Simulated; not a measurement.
**Cr, hcp: geometry optimisation**

Method: DFT, r2SCAN, plane waves (500 eV) with PAW, scalar-relativistic. (PAW data from PBE, frozen cores regenerated.)

k-point mesh 14×14×8, Fermi-Dirac smearing 0.1 eV, no spin polarisation. Cell and atoms relax.

Starting structure:

```cif
data_structure
_symmetry_space_group_name_H-M 'P 1'
_symmetry_Int_Tables_number 1
_cell_length_a 2.5693
_cell_length_b 2.5693
_cell_length_c 4.1956
_cell_angle_alpha 90.000
_cell_angle_beta 90.000
_cell_angle_gamma 120.000
_cell_volume 23.99
loop_
_atom_site_label
_atom_site_type_symbol
_atom_site_fract_x
_atom_site_fract_y
_atom_site_fract_z
_atom_site_occupancy
Cr1 Cr 0.33333 0.66667 0.25000 1
Cr2 Cr 0.66667 0.33333 0.75000 1
```

**Question.** The pressure at the start is -6.8 GPa. By how much does the volume change?

**Answer.** From 11.99 to 11.69 Å³ per atom, -2.5 %. The final cell has a = 2.460 Å, c = 4.462 Å (c/a = 1.814).

**Question.** How much energy does the relaxation gain?

**Answer.** 78.0 meV per atom.

Spin polarisation is off here; a magnetic state may lie lower.

Time and hardware: the r2SCAN relaxation behind this (2 atoms in its input) took 56 s on one thread of Intel Xeon Platinum 8259CL (Skylake/Cascade Lake). The host was shared with other jobs. The program was a development build.
